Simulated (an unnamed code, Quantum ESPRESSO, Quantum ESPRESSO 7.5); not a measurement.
## 2H-YCl2, 1 layer: response to a perpendicular field

How does 2H-YCl2, 1 layer respond to a gate-like field without added charge?

Calculated with Quantum ESPRESSO 7.5; plane-wave DFT, PBE, GBRV ultrasoft pseudopotentials (geometry and cross-check by the unnamed code with PAW datasets; geometry under PBE).

## (1) The starting structure

The cell holds 3 atoms: 2 Cl and 1 Y. Cell: a = 3.745 Å, b = 3.745 Å, c = 20.698 Å, α = 90.0°, β = 90.0°, γ = 120.0°. It derives from YCl2. Vacuum lies along c.

This sheet is a model structure: its symmetry is held, and its stability is not tested here.

This run has no spin polarisation although its electron count is odd. A spin-polarised state was not tried and may lie lower.

## (2) Geometry from the unnamed code

The geometry comes first, from a plane-wave PAW code, so that the later runs on this slab share one structure.

input.yaml

```yaml
crystal:
  lattice:
    - [3.74484, 0.0, 0.0]
    - [-1.87242, 3.2431265731, 0.0]
    - [0.0, 0.0, 20.6983326648]
  atoms:
    - { symbol: Cl, position: [0.3333333333, 0.6666666667, 0.4106610971] }
    - { symbol: "Y", position: [0.0, 0.0, 0.5] }
    - { symbol: Cl, position: [0.3333333333, 0.6666666667, 0.5893389029] }
kpoints:
  mp_grid: { grid: [12, 12, 1] }
hamiltonian:
  xc: pbe
scf:
  occupations: { method: fermi_dirac, width: 0.05 }
  convergence: { dr2_threshold: 1.0e-08 }
efield:
  axis: 3
  dipole_correction: true
  ramp_position: 0.97
  ramp_width: 0.04
relax:
  f_tol: 0.01
  cell: { fix: [c, alpha, beta] }
output:
  write_potential: true
  write_density: true
  volumetric_format: npy
```

Started as:

```sh
> dft run input.yaml --threads 4 --pin off --max-ram 8192MiB --backend cpu --events-out ev --progress --plain --runs-dir out
```

Numbers of over 12 decimals in the logs are rounded to 6 here.

Log:

```text
Warning: relax.cell: scf.convergence.dr2_threshold = 1e-8 eV is looser than the 3e-10 eV advised for a relaxation that steers and ends on the stress (1e-10 eV for each atom of the cell: 3). What an SCF threshold leaves in a stress goes as its square root, and in the free energy as the threshold itself, and one threshold admits the most on a small cell: [figures from the program's tests cut] Set scf.convergence.dr2_threshold to 3e-10 eV or tighter. The threshold is an SCF's pass mark: one that does not reach it within its budget of iterations ends unconverged, or closes short of it on a stop that the run arms, and scf.convergence.dr2_threshold's page says what that costs each kind of run
Engine: dft, aarch64-unknown-linux-gnu
Pseudopotentials: kind: paw
Pseudopotential: Cl, paw, valence charge 7, recommended cutoff 420 eV (normal), Cl.paw
Pseudopotential: Y, paw, valence charge 11, recommended cutoff 420 eV (normal), Y.paw
Functional definition: PBE
  parameter kappa = 0.804
  parameter beta = 0.066725
  exchange = pbe_x(kappa = kappa, mu = beta*pi^2/3)
  correlation = pbe_c(beta = beta)
Crystal: 3 atoms, lattice volume = 251.381 Å³
Basis set: ecut = 420 eV, 4929 PW (Γ), exchange–correlation on 54×54×288 points (8 copies of the dense FFT grid, shifted against one another)
Bands: 17, of which v1, the nominal top of the filled ones, is band 13 counted from 1 (12 counted from 0)
Symmetry: 6 space group operations
k-points: 19 of 144 (time reversal used)
Non-local potential: Cl, projectors of the file, l = 0: 2, l = 1: 2, l = 2: 2
Non-local potential: Y, projectors of the file, l = 0: 3, l = 1: 2, l = 2: 2, l = 3: 1
PAW form: soft (Blöchl's): semilocal exchange-correlation on the pseudo side does not see the compensation charge
PAW one-centre angular grid: Cl, 110 points (default); XC on 64 Gauss nodes
PAW one-centre angular grid: Y, 590 points (default); XC on 64 Gauss nodes
Initial density: superposition of atomic densities (neutral atoms: chi_scale 0, normalization atom), corrected by the library's trained network
Initial wavefunctions: pseudopotential atomic-orbital guess
Functional: x = pbe(κ = 0.804, μ = 0.219515), c = pbe(β = 0.066725)
SCF iter   1: F=—  HF=-6013.459166 eV  |F-HF|=—  |Δ(HF+E_count)|=         —  Δρ=3.54e-3  dr2=8.28e-2  ethr=1.77e-3  p=0.000 e·Å  D=4.84e-5 V/Å  ΔV_dip=-0.00 eV  dr2_dipole=4.09e-9  V_vac-E_F(+/−)=4.15/4.15 eV  ⟨swp⟩=7.7  Hψ=2038  notcnv=0
efield: sawtooth ramp at fractional position 0.9700 (set: `efield.ramp_position`, or a place that a band, a saddle search or an elastic batch's reference lends), width 0.0400; the density the first Hamiltonian is built on has a dipole p = 0.000 e·Å; the dipole correction subtracts the counter field D = 4.84e-5 V/Å, which shifts the + side's vacuum level by -0.00 eV against the − side's; the planar-averaged density in the ramp window peaks in size at 1.2e-5 e/Å³
preconditioner: auto → LDOS  [metal: Δε(μ)=0.060 eV  Ē_g=7.193 eV  σ=0.050 eV  W_gap=0.27  n_scr=12 (ndim 8)  ℏωp=8.4 eV  f_vac=0.661  D(μ)=4.76/eV (n_scr^D=12)  β→1.0]
SCF iter   2: F=—  HF=-6013.443771 eV  |F-HF|=—  |Δ(HF+E_count)|=   1.54e-2  Δρ=1.96e-3  dr2=2.50e-2  ethr=3.31e-4  p=-0.000 e·Å  D=-3.11e-5 V/Å  ΔV_dip=0.00 eV  dr2_dipole=2.32e-9  V_vac-E_F(+/−)=4.27/4.27 eV  ⟨swp⟩=2.9  Hψ=755  notcnv=0
SCF iter   3: F=—  HF=-6013.441306 eV  |F-HF|=—  |Δ(HF+E_count)|=   2.47e-3  Δρ=1.37e-3  dr2=1.07e-2  ethr=9.98e-5  p=-0.000 e·Å  D=-7.64e-6 V/Å  ΔV_dip=0.00 eV  dr2_dipole=3.69e-10  V_vac-E_F(+/−)=4.36/4.36 eV  ⟨swp⟩=3.0  Hψ=643  notcnv=0
SCF iter   4: F=—  HF=-6013.440410 eV  |F-HF|=—  |Δ(HF+E_count)|=   8.96e-4  Δρ=6.52e-4  dr2=1.48e-3  ethr=4.29e-5  p=-0.000 e·Å  D=-1.06e-5 V/Å  ΔV_dip=0.00 eV  dr2_dipole=1.21e-9  V_vac-E_F(+/−)=4.46/4.46 eV  ⟨swp⟩=2.0  Hψ=452  notcnv=0
SCF iter   5: F=—  HF=-6013.440348 eV  |F-HF|=—  |Δ(HF+E_count)|=   6.25e-5  Δρ=2.62e-4  dr2=2.57e-4  ethr=5.92e-6  p=-0.000 e·Å  D=-1.89e-6 V/Å  ΔV_dip=0.00 eV  dr2_dipole=5.44e-11  V_vac-E_F(+/−)=4.46/4.46 eV  ⟨swp⟩=2.0  Hψ=476  notcnv=0
SCF iter   6: F=—  HF=-6013.440370 eV  |F-HF|=—  |Δ(HF+E_count)|=   2.22e-5  Δρ=6.68e-5  dr2=8.15e-6  ethr=1.03e-6  p=-0.000 e·Å  D=-7.46e-7 V/Å  ΔV_dip=0.00 eV  dr2_dipole=2.33e-11  V_vac-E_F(+/−)=4.47/4.47 eV  ⟨swp⟩=2.1  Hψ=485  notcnv=0
SCF iter   7: F=—  HF=-6013.440476 eV  |F-HF|=—  |Δ(HF+E_count)|=   1.06e-4  Δρ=1.17e-5  dr2=2.97e-7  ethr=3.26e-8  p=-0.000 e·Å  D=-9.39e-7 V/Å  ΔV_dip=0.00 eV  dr2_dipole=1.69e-11  V_vac-E_F(+/−)=4.47/4.47 eV  ⟨swp⟩=2.3  Hψ=561  notcnv=0
SCF iter   8: F=—  HF=-6013.440477 eV  |F-HF|=—  |Δ(HF+E_count)|=   6.25e-7  Δρ=2.99e-6  dr2=1.60e-8  ethr=1.19e-9  p=-0.000 e·Å  D=-3.43e-7 V/Å  ΔV_dip=0.00 eV  dr2_dipole=1.41e-12  V_vac-E_F(+/−)=4.47/4.47 eV  ⟨swp⟩=2.1  Hψ=504  notcnv=0
SCF iter   9: F=-6013.440477 eV  HF=-6013.440477 eV  |F-HF|=1.82e-8  |Δ(HF+E_count)|=   5.82e-8  Δρ=9.20e-7  dr2=1.24e-9  ethr=4.00e-11  p=-0.000 e·Å  D=-3.53e-7 V/Å  ΔV_dip=0.00 eV  dr2_dipole=3.65e-12  V_vac-E_F(+/−)=4.47/4.47 eV  ⟨swp⟩=8.9  Hψ=2076  notcnv=0
SCF 1 converged in 9 iterations: F = -6013.440477 eV  dr2 = 1.24e-9
  greatest PAW one-centre occupation: 0.993 electrons in one spin orbital (limit 2), on the Y atom at site 1 (counted from 0), in its partial waves of l = 0
relax step   1: F+E_penalty+E_count = -6013.44047672 eV  Δ(F+E_penalty+E_count) = +0.000e0 eV  max|allowed force component| = 9.179e-1 eV/Å  Δτ_max = 0.0000 Å  P = -1.219 GPa  Ω = 251.381 Å³  fix = [c, alpha, beta]  reactions: c -2.164 GPa  (9 SCF iters, accepted)
Crystal: 3 atoms, lattice volume = 252.428 Å³
Basis set: ecut = 420 eV, 4941 PW (Γ), exchange–correlation on 54×54×288 points (8 copies of the dense FFT grid, shifted against one another)
Initial density: handed on by an earlier stage of this run
Initial wavefunctions: those handed on with the density
iter 1 solved again at ethr=8.73e-4 eV; its pass at ethr=3.10e-3 eV (dr2=2.18e-1 eV) is discarded
SCF iter   1: F=—  HF=-6013.646498 eV  |F-HF|=—  |Δ(HF+E_count)|=         —  Δρ=5.49e-3  dr2=2.38e-1  ethr=8.73e-4  p=-0.000 e·Å  D=-6.79e-7 V/Å  ΔV_dip=0.00 eV  dr2_dipole=1.36e-12  V_vac-E_F(+/−)=4.48/4.48 eV  ⟨swp⟩=1.0  Hψ=2144  notcnv=0
[...]
SCF iter   2: F=—  HF=-6013.595881 eV  |F-HF|=—  |Δ(HF+E_count)|=   2.76e-3  Δρ=6.96e-4  dr2=1.32e-3  ethr=3.83e-5  p=-0.000 e·Å  D=-1.91e-6 V/Å  ΔV_dip=0.00 eV  dr2_dipole=5.89e-10  V_vac-E_F(+/−)=4.06/4.06 eV  ⟨swp⟩=2.0  Hψ=494  notcnv=0
SCF iter   3: F=—  HF=-6013.596123 eV  |F-HF|=—  |Δ(HF+E_count)|=   2.42e-4  Δρ=3.37e-4  dr2=7.57e-4  ethr=5.29e-6  p=0.000 e·Å  D=2.94e-7 V/Å  ΔV_dip=-0.00 eV  dr2_dipole=3.30e-11  V_vac-E_F(+/−)=4.04/4.04 eV  ⟨swp⟩=2.0  Hψ=486  notcnv=0
SCF iter   4: F=—  HF=-6013.596071 eV  |F-HF|=—  |Δ(HF+E_count)|=   5.22e-5  Δρ=1.74e-4  dr2=2.53e-4  ethr=3.03e-6  p=-0.000 e·Å  D=-1.99e-8 V/Å  ΔV_dip=0.00 eV  dr2_dipole=3.34e-12  V_vac-E_F(+/−)=4.05/4.05 eV  ⟨swp⟩=2.6  Hψ=449  notcnv=0
SCF iter   5: F=—  HF=-6013.596030 eV  |F-HF|=—  |Δ(HF+E_count)|=   4.10e-5  Δρ=8.11e-5  dr2=3.25e-5  ethr=1.01e-6  p=-0.000 e·Å  D=-2.02e-7 V/Å  ΔV_dip=0.00 eV  dr2_dipole=9.72e-13  V_vac-E_F(+/−)=4.06/4.06 eV  ⟨swp⟩=2.3  Hψ=461  notcnv=0
SCF iter   6: F=—  HF=-6013.596024 eV  |F-HF|=—  |Δ(HF+E_count)|=   6.08e-6  Δρ=2.78e-5  dr2=2.49e-6  ethr=1.30e-7  p=-0.000 e·Å  D=-1.94e-7 V/Å  ΔV_dip=0.00 eV  dr2_dipole=1.54e-13  V_vac-E_F(+/−)=4.06/4.06 eV  ⟨swp⟩=2.0  Hψ=446  notcnv=0
SCF iter   7: F=—  HF=-6013.596111 eV  |F-HF|=—  |Δ(HF+E_count)|=   8.72e-5  Δρ=8.02e-6  dr2=1.24e-7  ethr=9.97e-9  p=-0.000 e·Å  D=-2.31e-7 V/Å  ΔV_dip=0.00 eV  dr2_dipole=1.83e-13  V_vac-E_F(+/−)=4.06/4.06 eV  ⟨swp⟩=2.1  Hψ=464  notcnv=0
SCF iter   8: F=-6013.596112 eV  HF=-6013.596112 eV  |F-HF|=2.45e-8  |Δ(HF+E_count)|=   5.35e-7  Δρ=1.70e-6  dr2=5.12e-9  ethr=4.00e-11  p=-0.000 e·Å  D=-1.99e-7 V/Å  ΔV_dip=0.00 eV  dr2_dipole=2.19e-13  V_vac-E_F(+/−)=4.06/4.06 eV  ⟨swp⟩=7.7  Hψ=2380  notcnv=0
SCF 3 converged in 8 iterations: F = -6013.596112 eV  dr2 = 5.12e-9
relax step   3: F+E_penalty+E_count = -6013.59611170 eV  Δ(F+E_penalty+E_count) = -1.002e-2 eV  max|allowed force component| = 5.481e-2 eV/Å  Δτ_max = 0.0474 Å  P = -0.083 GPa  Ω = 251.647 Å³  energy of the carried Pulay correction = -1.124e-6 eV  fix = [c, alpha, beta]  reactions: c -0.119 GPa  (8 SCF iters, accepted)
[...]
relax step   4: F+E_penalty+E_count = -6013.59655966 eV  Δ(F+E_penalty+E_count) = -4.480e-4 eV  max|allowed force component| = 2.786e-3 eV/Å  Δτ_max = 0.0069 Å  P = -0.008 GPa  Ω = 251.440 Å³  energy of the carried Pulay correction = -2.495e-7 eV  fix = [c, alpha, beta]  reactions: c -0.006 GPa  (7 SCF iters, accepted)
Initial wavefunctions: pseudopotential atomic-orbital guess (no wavefunctions were taken with the density)
iter 1 solved again at ethr=1.67e-8 eV; its pass at ethr=3.10e-3 eV (dr2=4.18e-6 eV) is discarded
SCF iter   1: F=—  HF=-6013.596562 eV  |F-HF|=—  |Δ(HF+E_count)|=         —  Δρ=1.40e-6  dr2=3.56e-9  ethr=1.67e-8  p=-0.000 e·Å  D=-1.14e-7 V/Å  ΔV_dip=0.00 eV  dr2_dipole=1.58e-13  V_vac-E_F(+/−)=4.05/4.05 eV  ⟨swp⟩=5.1  Hψ=3419  notcnv=0
efield: sawtooth ramp at fractional position 0.9700 (set: `efield.ramp_position`, or a place that a band, a saddle search or an elastic batch's reference lends), width 0.0400; the density the first Hamiltonian is built on has a dipole p = -0.000 e·Å; the dipole correction subtracts the counter field D = -1.14e-7 V/Å, which shifts the + side's vacuum level by +0.00 eV against the − side's; the planar-averaged density in the ramp window peaks in size at 4.0e-7 e/Å³
preconditioner: auto → LDOS  [metal: Δε(μ)=0.016 eV  Ē_g=7.597 eV  σ=0.050 eV  W_gap=0.08  n_scr=12 (ndim 8)  ℏωp=8.4 eV  f_vac=0.675  D(μ)=3.98/eV (n_scr^D=10)  β→1.0]
SCF iter   2: F=-6013.596560 eV  HF=-6013.596560 eV  |F-HF|=9.95e-9  |Δ(HF+E_count)|=   2.07e-6  Δρ=6.15e-7  dr2=8.50e-10  ethr=1.42e-11  p=-0.000 e·Å  D=-1.31e-7 V/Å  ΔV_dip=0.00 eV  dr2_dipole=2.38e-14  V_vac-E_F(+/−)=4.05/4.05 eV  ⟨swp⟩=12.6  Hψ=2458  notcnv=0
SCF 5 converged in 2 iterations: F = -6013.596560 eV  dr2 = 8.50e-10
relax step   5: F+E_penalty+E_count = -6013.59655983 eV  Δ(F+E_penalty+E_count) = -1.691e-7 eV  max|allowed force component| = 2.778e-3 eV/Å  Δτ_max = 0.0000 Å  P = -0.008 GPa  Ω = 251.440 Å³  fix = [c, alpha, beta]  reactions: c -0.006 GPa  stress off target by 9.41e-3 GPa on what of the cell is left free  SCF on the basis re-selected at this cell (its energy is not comparable with the rows above)  (2 SCF iters)
basis re-selected at this cell: Δ(F+E_penalty+E_count) = -1.691e-7 eV, ΔP = +0.000 GPa vs the last step (what re-selecting the basis moved, of the pressure what is left beyond the Pulay correction that the steps carried, after the strain that the cell walked since its last selection, with what the two solves' SCF thresholds leave and, on support functions, any second-order correction that the steps lacked; it is no m [...]
WARN: The input density's exchange-correlation potential varies sharply where the density is thin. Do not read a vacuum level from v_tot or v_xc, or from such a field of the output density. On a cell that repeats whose density bears no net charge and no dipole along the vacuum's axis use v_es (v_loc + v_h of the components); under efield.dipole_correction with no amplitude use v_es + v_field, which holds any external [...]
SCF converged after 2 iterations
Free energy (F): -6013.596560 eV
Harris-Foulkes:  -6013.596560 eV  (|F-HF|=9.95e-9)
Internal energy: -6013.565727 eV  (E = F + TS)
E sigma→0 (E₀):  -6013.581143 eV
Entropy (-TS):   -0.030833 eV (-10.278 meV/atom)
Fermi energy:    -0.474415 eV
Dipole field:    D = -0.000000 V/Å  (p = -0.000000 e·Å, saw-weighted, corrected)
Work function:   Φ+ = 4.0502 eV   Φ− = 4.0502 eV
Levels:          The Fermi level and band energies are counted from a zero that moves with the ramp; work functions are not
--- Per-component energies (eV) ---
  E_band       = -372.723639
  E_kinetic    = 629.139838
  E_local      = -10579.734502  (includes V_loc(G=0)·N_el)
  E_nonlocal   = 106.529380
  E_hartree    = 4981.331526
  E_xc         = -388.546074
  E_vxc        = -444.451520  (∫ρ·V_xc dr)
  E_paw        = -4143.918495  (= ΣΔE_a)
  E_vpaw       = -46.869376  (= ΣTr[D̂ρ^β])
  E_aug_tail   = 0.000183  (compensation charges beyond the density's cutoff)
  E_efield     = 0.000000  (sawtooth field / dipole correction)
  E_vefield    = 0.000002  (∫n·V_field dr)
  E_ewald      = 3381.632417
  E_smearing   = -0.030833  (= −TS)
  E_closure    = -0.000000  (closes the sum)
  Σ components = -6013.596560   (vs F -6013.596560, Δ=0.00e0)
--- Forces (eV/Å), atoms counted from 1 ---
  atom   1  Cl     0.00000000    -0.00000000     0.00277808
  atom   2  Y      0.00000000    -0.00000000    -0.00000123
  atom   3  Cl     0.00000000    -0.00000000    -0.00277667
  max |Σ_I F_I| component: 1.84e-7 eV/Å
--- Stress (GPa, compression-positive) ---
       -0.009412      -0.000000       0.000000
        0.000000      -0.009412       0.000000
        0.000000       0.000000      -0.005979
  P = ⅓ Tr σ = -0.0083 GPa (-0.083 kbar)
--- Band table (eV; the first three rows and the last of 19) ---
  k-point 0: bands = [... 9 lower, -5.1665, -5.0896, -5.0896, 0.1019, 1.0987, 1.3705, 1.3705, 2.0897]
  k-point 1: bands = [... 9 lower, -5.3142, -5.1359, -5.0388, 0.0321, 1.3092, 1.4224, 1.4426, 1.9556]
  k-point 2: bands = [... 9 lower, -5.2970, -5.2572, -5.0427, -0.1908, 1.4869, 1.6659, 1.8529, 2.0356]
  k-point 18: bands = [... 9 lower, -6.1218, -5.7180, -5.2470, -0.0779, 1.8907, 2.8171, 3.0960, 3.3340]
--- Relaxed structure (4 steps of the walk, 4 accepted, 1 SCFs on fresh bases) ---
  F+E_penalty+E_count = -6013.59655983 eV   max|allowed force component| = 2.778e-3 eV/Å   (the final SCF, on the basis selected at the relaxed cell)
  cell:  # Å, volume = 251.4402 Å³
    - [3.745280, 0, 0]
    - [-1.872640, 3.243508, 0]
    - [0, 0, 20.6983326648]
  atoms:
    - { symbol: Cl, position: [0.333333, 0.666667, 0.418300] }
    - { symbol: Y, position: [0, -2.878355989888598e-17, 0.500000] }
    - { symbol: Cl, position: [0.333333, 0.666667, 0.581700] }
```

The job ended after 8.3 s (4 threads of Arm Neoverse V2, shared host; peak memory 0.51 GiB).

Relaxation path:

```
step  energy less that of the first step (eV)  largest force component (eV/Å)  pressure (GPa)  volume (Å³)
   1                                   0.0000                          0.9179           -1.22       251.38
   2                                  -0.1456                          0.2769            0.31       252.43
   3                                  -0.1556                          0.0548           -0.08       251.65
   4                                  -0.1561                          0.0028           -0.01       251.44
  5*                                  -0.1561                          0.0028           -0.01       251.44
```

Relaxation steps marked * repeat the geometry before them on a plane-wave basis chosen anew for their cell, so energy and pressure can jump there.

Forces are held to the 6 operations that the run works with; a distortion that breaks them can't arise in this run.

```
cell as run  before  after  change
      a (Å)   3.745  3.745  +0.0 %
      b (Å)   3.745  3.745  +0.0 %
```

The atoms that moved most (Å, along periodic axes as changes of fractional coordinates times the final cell, across vacuum about the mean position):

```
atom     dx     dy      dz  length
 Cl3  0.000  0.000  -0.158   0.158
 Cl1  0.000  0.000   0.158   0.158
```

Final coordinates:

```xyz
3
Lattice="3.7453 0.0000 0.0000 -1.8726 3.2435 0.0000 0.0000 0.0000 20.6983" Properties=species:S:1:pos:R:3
Cl    0.0000    2.1623    8.6581
Y     0.0000    0.0000   10.3492
Cl    0.0000    2.1623   12.0402
```

This step gave:

| Quantity | Value |
| --- | --- |
| free energy | -6013.5966 eV |
| energy at zero smearing | -6013.5811 eV |
| smearing term TS | 0.03083 eV |
| Fermi energy | -0.4744 eV |
| symmetry operations | 6 |
| work function of the upper face | 4.050 eV |
| work function of the lower face | 4.050 eV |
| dipole along the normal | -4.39e-7 e·Å |

[end of part 1 of 6]

[Logs are printed without paths, hosts, clocks, repeated set-up lines and the standing remarks that a program may print on its own settings, such as how far it seeks lower states.]

[Hosts, paths, dates, database ids (printed as entryN), source tags and the programs' standing remarks are cut or masked in the printed files.]

[Maps of the electrostatic potential energy from the unnamed code leave out the sawtooth potential of an applied field or a dipole correction, so their vacuum need not be flat; planar profiles and work functions include it.]
